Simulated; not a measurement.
# Fe started on a Ga site in wurtzite GaN, 96 atoms, charge +1

All numbers come from an electronic-structure code (PAW, plane waves, no spin–orbit coupling) at the single k point (¼, ¼, ¼) without its symmetry partners. The atoms were relaxed with PBEsol in a fixed cell; other functionals are single points on those atoms unless said otherwise. The valence top and gap of the host come from its small cell on a dense mesh, with the band extrema sought between the mesh points, lined up by the mean potential, PBEsol gap 1.87 eV, HSE06 gap 3.19 eV. The charge correction uses an assumed dielectric constant of 9.5.

Cell: a = 9.548 Å, b = 11.025 Å, c = 10.371 Å, α = 90.00°, β = 90.00°, γ = 90.00°.

Nearest atoms after relaxation, from the placed atom (for vacancies from the middle of the vacant sites): N at 1.83 Å, N at 1.83 Å, N at 1.83 Å, N at 1.85 Å, Ga at 3.16 Å, Ga at 3.17 Å, Ga at 3.17 Å, Ga at 3.18 Å.

Chemical potentials μ are those of reference phases of the elements at zero temperature by the same functional (the usual solids, diamond for C, grey Sn, and the molecules H2, N2, O2, F2, Cl2, Br2 and S8).

```csv
functional,E(defect) − E(host) − Σ nμ + q·E_VBM (eV),monopole (eV),alignment (eV),formation energy at E_F = VBM (eV),moment (μB),"wall time, shared host"
PBEsol,1.80,0.21,0.00,2.01,0 (no spin),11 s on NVIDIA GB300 (relaxation)
HSE06,1.52,0.21,0.01,1.74,0 (no spin),58 s on NVIDIA GB300
```

HSE06 one-electron levels near the gap (the ten most localised at most), from the host's valence top, not corrected for the charge's images:

```tsv
level (eV)	spin	filling	atoms sharing it	element of the atom with most weight
-0.26	both	2.00	54.5	spread
-0.17	both	2.00	55.5	spread
2.89	both	0.00	3.0	Fe
2.91	both	0.00	3.0	Fe
2.98	both	0.00	2.9	Fe
```

All elements are taken at their own reference at once; growth conditions shift these energies, within the limits that competing phases set.

The runs had no spin; a d shell or close levels can favour a state with a moment.

One k point and a cell of this size can leave errors of several tenths of an eV in such numbers.
